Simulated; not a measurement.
The numbers come from plane-wave PAW DFT: r2SCAN, no spin polarisation, 500 eV, 3×3×3 Γ-centred k points, fermi-dirac occupations (width 0.1 eV). Nothing was relaxed.

Computed maps in the lattice plane spanned by a (left to right, 6.40 Å, 19 points from zero) and b (bottom to top, 7.82 Å, 24 points from zero), 89° apart, at height 0.115 along c. The fields are smooth PAW ones with compensation charges, not the true ones near nuclei.

Valence density. Digits on a logarithmic scale: 0 up to 0.03 e/Å³, each further digit a factor of 1.6, 9 from 1.3 e/Å³ up:
```
5777654457997543334
4555544469999743233
3344333469999743222
2222223469999642211
1111123456887532111
0011234555654321000
0112345666543210000
1123467887643100001
2234579998643111112
3334689999753212233
5445689999753223455
7545679999653334688
9754567887543345899
9854445665443346999
9753334444333345899
8643222222222234689
6543321111111223466
5555432110000112345
5666543210000011234
6898764311000001235
7999975321111111245
8999975432222211246
8999975433443322246
7999865445665432345
```

ELF. Ten even steps from '0' (0.00) to '9' (0.69):
```
5445577322112232136
6666774221000222124
4566532220000222112
1222112221001222111
0000014532222222100
0000257985332221000
0012577789864210000
0125765456884100000
1247652014574100011
2358640002464101222
2358640001454112222
2237752013564222222
0225865445663332200
0223676666653332100
0222346776432332100
1222112332212232211
2365310000001122222
7999741000000012234
9876775200000001258
6544568510000000269
5200358731111000266
4000157842222110255
4000158742233311145
4311468622223321145
```

**Question.** The cell is ZnSb. Which atoms lie within 0.2 Å of this plane, and where (fractions of a and b)?

**Answer.** Zn at (0.94, 0.41), Zn at (0.56, 0.88), Sb at (0.12, 0.07), Sb at (0.38, 0.56). The whole cell:
```xyz
16
Lattice="6.3948 0.0339 0.1398 0.0422 7.8144 -0.1978 0.1825 -0.2074 8.2350" Properties=species:S:1:pos:R:3 pbc="T T T"
Zn    3.0372    1.0152    7.0736
Zn    0.4602    6.7585    2.8182
Zn    6.0432    3.2215    0.9944
Zn    4.0281    4.8256    5.1741
Zn    3.6121    6.8946    0.9408
Zn    6.4595    1.0945    5.2829
Zn    0.5795    4.6510    7.1474
Zn    3.0989    2.5757    3.1598
Sb    0.8157    0.5360    0.9246
Sb    2.3457    6.8430    5.1584
Sb    4.4726    2.8927    7.3677
Sb    5.8445    4.5286    3.3209
Sb    5.8424    6.7938    7.1354
Sb    4.4152    0.3952    3.1278
Sb    2.4872    4.3680    0.9524
Sb    0.8728    3.2623    4.8994
```

Origin: a strained cell with displaced atoms, so it need not be a known compound. Caveats: the k mesh is coarse if the cell is a metal; atoms or cell far from equilibrium.

Timing: the run behind this (16 atoms in its input) took 8 min on 2 threads (processor not recorded). The program was a development build.
